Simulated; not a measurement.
## Charge transition levels of Ge started on a Si site in β-Si3N4 (first site at 0.232, 0.406, 0.417 in fractions of the cell)

Supercell of 42 atoms (a = 7.625 Å, b = 7.625 Å, c = 8.731 Å, α = 90.00°, β = 90.00°, γ = 120.00°), the single k point (¼, ¼, ¼) without its symmetry partners, the program with PAW and plane waves, without spin–orbit coupling. Each charge state was relaxed with PBEsol; other functionals are single points on PBEsol atoms unless said otherwise; where several starts ran, each row takes the lowest. The valence top and gap of the host come from its small cell on a dense mesh, with the band extrema sought between the mesh points, lined up by the mean potential. Energies hold the monopole and alignment terms (assumed dielectric constant 8) and put the Fermi level at the host's valence top.

PBEsol (host gap 4.19 eV):

| charge | energy less that of q = +1 (eV) | moment (μB) | nearest atoms to the placed atom or the middle of the vacant sites (Å) |
| --- | --- | --- | --- |
| +1* | 0.000 | 1.0 | N 1.81, N 1.81, N 1.82, N 1.83 |
| 0 | -0.560 | 0 (no spin) | N 1.81, N 1.82, N 1.82, N 1.82 |
| −1* | 4.165 | 1.0 | N 1.89, N 1.89, N 1.90, N 1.92 |

(1) Where do the PBEsol transition levels lie? A level (q/q′) is [E(q′) − E(q)]/(q − q′).

HSE06 (atoms relaxed with HSE06) (host gap 5.76 eV):

```
charge  energy less that of q = 0 (eV)  moment (μB)  nearest atoms to the placed atom or the middle of the vacant sites (Å)
     0                           0.000  0 (no spin)                                          N 1.81, N 1.82, N 1.82, N 1.82
    −1                           5.892          1.0                                          N 1.89, N 1.90, N 1.90, N 1.94
```

(2) Where do the HSE06 (atoms relaxed with HSE06) transition levels lie? A level (q/q′) is [E(q′) − E(q)]/(q − q′).

* the charge sits partly or wholly in a band of the host, so this cell can't place a level with this state, and a match or miss with it says little.

A level within a few tenths of an eV of an edge may be shallow, or near the edge only because that functional's gap is too small. A cell of this size at one k point can't place a shallow carrier.

Semilocal functionals tend to spread a hole or an electron that a hybrid traps.

By PBEsol the host's top filled band at this k point lies 0.42 eV below the valence top and its lowest empty band 0.52 eV above the conduction edge. A charge in those bands shifts the levels by as much, and the point-charge term doesn't apply to it.

A level outside the gap means that one of its two charge states isn't stable for a Fermi level in the gap, in this cell.

## Answers

(1) Among the charges computed, from the valence top: (+1/0) at -0.56 eV (with a starred state), below the gap; (0/−1) at 4.72 eV (with a starred state), above the gap.

(2) Among the charges computed, from the valence top: (0/−1) at 5.89 eV, above the gap.

Neither functional puts a level of Ge on the Si site inside the gap, as expected for an isovalent substituent. Ge supplies the same four valence electrons as Si, so its bonding states with N are filled and probably merge with the host's valence band, leaving neither a dangling bond nor a surplus carrier.

The added electron is the more interesting case. In HSE06 the nearest Ge–N distances grow from 1.81–1.82 Å to 1.89–1.94 Å, which suggests that the electron enters a state with Ge–N antibonding character and at least part of its weight on Ge. The Ge 4s level is deep for its group because the filled 3d shell screens the nuclear charge poorly, which favours such a state over its Si counterpart. Even so, the HSE06 (0/−1) level is too close to the conduction edge to decide between a weak electron trap and no trap at all. Hole capture remains untested at the hybrid level, since the positive state was computed only with PBEsol.

Run times: 14 of the runs behind this (inputs of 2 to 42 atoms) needed 1.9 to 66 s of wall time each (median 6.2 s), on 2 to 8 threads of Arm Neoverse V2 (where recorded), plus one NVIDIA GB200 or GB300 GPU for 6 of the runs. Among them: PBEsol single point (5 runs, 2 to 42 atoms), 1.9 to 6.9 s each on 7 to 8 threads, plus one NVIDIA GB300 GPU for one of the runs; HSE06 relaxation (4 runs, 42 atoms), 8.6 to 66 s each on 7 to 8 threads, plus one NVIDIA GB200 GPU for 2 of the runs; HSE06 single point (2 runs, 2 atoms), 33 to 45 s each on 2 threads. The times give a sense of scale, and aren't a controlled comparison. Some machines were shared, so the times are rough. The program was a development build.
